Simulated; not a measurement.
Bi4SeSO4 on the sites of the oxychalcogenide structure (relaxed group C2/m): a band-structure calculation in a PAW code (PBE). The cell was relaxed beforehand with r2SCAN+rVV10.

Input (YAML):
```yaml
crystal:
  lattice:
    - [6.324714211, -1.9260796491, 0.0068988692]
    - [6.324714211, 1.9260796491, 0.0068988692]
    - [-2.3111553051, 0.0, 7.3478209221]
  atoms:
    - { symbol: Bi, position: [0.3563854045, 0.3563854045, 0.1739417128] }
    - { symbol: Bi, position: [0.6465308853, 0.6465308853, 0.3223180419] }
    - { symbol: S, position: [0.0, 0.0, 0.0] }
    - { symbol: O, position: [0.7512326555, 0.7512326555, 0.1245527452] }
    - { symbol: O, position: [0.2512077801, 0.2512077801, 0.3748347669] }
    - { symbol: Bi, position: [0.3534691147, 0.3534691147, 0.6776819581] }
    - { symbol: Bi, position: [0.6436145955, 0.6436145955, 0.8260582872] }
    - { symbol: Se, position: [0.0, 0.0, 0.5] }
    - { symbol: O, position: [0.7487922199, 0.7487922199, 0.6251652331] }
    - { symbol: O, position: [0.2487673445, 0.2487673445, 0.8754472548] }
kpoints:
  mp_grid: { grid: [8, 8, 4] }
  band_path:
    path:
      - [[0.0, 0.0, 0.0], [-0.2754612628012, 0.2754612628012, -8.117413326035e-18]]
      - [[-0.7245387371988, -0.2754612628012, -9.100251017766e-17], [-0.5, -0.5, -9.100251017766e-17], [0.0, 0.0, 0.0], [-0.5, -0.5, 0.5], [-0.7370408360091, -0.2629591639909, 0.5]]
      - [[-0.2629591639909, 0.2629591639909, 0.5], [-4.652914724672e-21, -4.652914724672e-21, 0.5], [0.0, 0.0, 0.0]]
      - [[-0.5, 6.711943094137e-17, 0.5], [0.0, 0.0, 0.0], [-0.5, 6.200320255132e-17, -4.550125508883e-17]]
    npoints: 10
hamiltonian:
  xc: pbe
scf:
  occupations: { method: fermi_dirac, width: 0.02 }
  n_extra_bands: 6
output:
  forces: true
  stress: true
  eigenvalues: true
```

Command: `dft run input.yaml --threads 2 --pin off --max-ram 18432MiB --backend cpu --events-out ev --progress --plain --runs-dir out`. It took 27 s on 2 threads of AMD EPYC 7R13 Processor (Zen 3), on a shared host, load about 1.4 per core; peak host memory 1 GiB.

Abridged output:
```
Pseudopotential: Bi, paw, valence charge 15, recommended cutoff 420 eV (normal)
Pseudopotential: S, paw, valence charge 6, recommended cutoff 420 eV (normal)
Pseudopotential: O, paw, valence charge 6, recommended cutoff 420 eV (normal)
Pseudopotential: Se, paw, valence charge 16, recommended cutoff 420 eV (normal)
Functional definition: PBE
  parameter kappa = 0.804
  parameter beta = 0.06672455060314922
  exchange = pbe_x(kappa = kappa, mu = beta*pi^2/3)
  correlation = pbe_c(beta = beta)
Crystal: 10 atoms, lattice volume = 179.082 Å³
Basis set: ecut = 420 eV, 3495 PW (Γ)
Bands: 59, of which v1, the nominal top of the filled ones, is band 53 counted from 1 (52 counted from 0)
Symmetry: 4 space group operations
Space group: C2/m (ITA 12)
k-points: 78 of 256
SCF iter   1: HF=-58226.542071 eV  Δρ=1.96e-3  dr2=6.04e-3
preconditioner: auto → Resta (q_TF=auto, 2.500 Å⁻¹)  ε∞=3.7  [insulator: Δε(μ)=0.675 eV  σ=0.020 eV  ℏωp=27.2 eV]
SCF iter   2: HF=-58226.542201 eV  Δρ=9.61e-4  dr2=1.08e-3
SCF iter   3: HF=-58226.542729 eV  Δρ=5.40e-4  dr2=5.13e-4
SCF iter   4: HF=-58226.542703 eV  Δρ=1.80e-4  dr2=4.54e-5
SCF iter   5: HF=-58226.542512 eV  Δρ=4.56e-5  dr2=3.46e-6
SCF iter   6: HF=-58226.542513 eV  Δρ=2.21e-5  dr2=8.31e-7
SCF iter   7: HF=-58226.542513 eV  Δρ=1.05e-5  dr2=1.97e-7
SCF iter   8: HF=-58226.542513 eV  Δρ=3.29e-6  dr2=1.93e-8
SCF 1 converged in 8 iterations: F = -58226.542513 eV  dr2 = 1.93e-8
NSCF: frozen V_eff on 94 k-points
Free energy (F): -58226.542513 eV
Fermi energy:    11.143677 eV
--- Forces (eV/Å), atoms counted from 1 ---
  atom   1  Bi      0.39896      0.00000      0.12254
  atom   2  Bi    -0.39980      0.00000    -0.13592
  atom   3  S       0.00000      0.00000      0.00000
  atom   4  O       0.01117      0.00000      0.00498
  atom   5  O       0.01037      0.00000    -0.00446
  atom   6  Bi      0.39980      0.00000      0.13592
  atom   7  Bi    -0.39896      0.00000    -0.12254
  atom   8  Se      0.00000      0.00000      0.00000
  atom   9  O     -0.01037      0.00000      0.00446
  atom  10  O     -0.01117      0.00000    -0.00498
--- Stress (GPa, compression-positive) ---
        4.280727       0.000000      -0.083804
        0.000000       4.535041       0.000000
       -0.083804       0.000000       4.545083
  P = ⅓ Tr σ = 4.4536 GPa (44.536 kbar)
```

Levels along the path, in eV from the valence top (v1 is the last filled band, c1 the first empty one):
```csv
point,distance (1/Å),v2,v1,c1,c2
Γ,0.00,-0.13,-0.03,0.69,2.77
·,0.45,-0.66,-0.50,2.72,2.75
C,0.90,-0.13,-0.04,2.24,2.24
C₂,0.90,-0.13,-0.04,2.24,2.24
·,1.19,-0.43,-0.28,2.73,2.81
·,1.56,-0.18,-0.09,1.45,2.83
Y₂,1.63,-0.13,0.00,1.37,2.76
·,1.84,-0.13,-0.01,1.26,2.73
·,2.10,-0.13,-0.03,0.71,2.77
Γ,2.15,-0.13,-0.03,0.69,2.77
·,2.38,-0.18,-0.07,1.39,2.97
·,2.66,-0.40,-0.21,2.59,2.90
M₂,2.72,-0.42,-0.22,2.75,2.77
·,3.03,-0.16,-0.15,3.06,3.09
·,3.41,-0.98,-0.94,2.90,2.92
D,3.49,-1.02,-0.96,2.87,2.89
D₂,3.49,-1.02,-0.96,2.87,2.89
·,3.75,-0.65,-0.57,2.11,2.16
·,4.18,-0.27,-0.20,2.70,2.74
A,4.35,-0.56,-0.43,2.66,2.68
·,4.48,-0.43,-0.30,1.97,3.07
·,4.69,-0.16,-0.06,0.86,2.81
Γ,4.78,-0.13,-0.03,0.69,2.77
L₂,4.78,-1.01,-0.90,2.80,2.91
·,4.96,-0.90,-0.52,2.26,2.66
·,5.42,-0.70,-0.42,1.90,2.98
Γ,5.70,-0.13,-0.03,0.69,2.77
·,5.87,-0.41,-0.35,1.25,3.00
·,6.30,-0.37,-0.26,2.04,3.04
V₂,6.55,-0.14,-0.04,1.16,2.77
```

With PBE the valence top lies at Y₂ and the conduction bottom at Γ, 0.69 eV higher; the smallest vertical gap, at Γ, is 0.72 eV. The mean pressure at these positions is +4.45 GPa, compression counted positive. The largest force is 0.42 eV/Å.

All values are calculated for a non-magnetic cell, which may be hypothetical.

Spin-orbit coupling is left out; in compounds of Pb, Bi, Tl or Hg it can lower a gap by up to about 1 eV, split its edges or invert the bands.
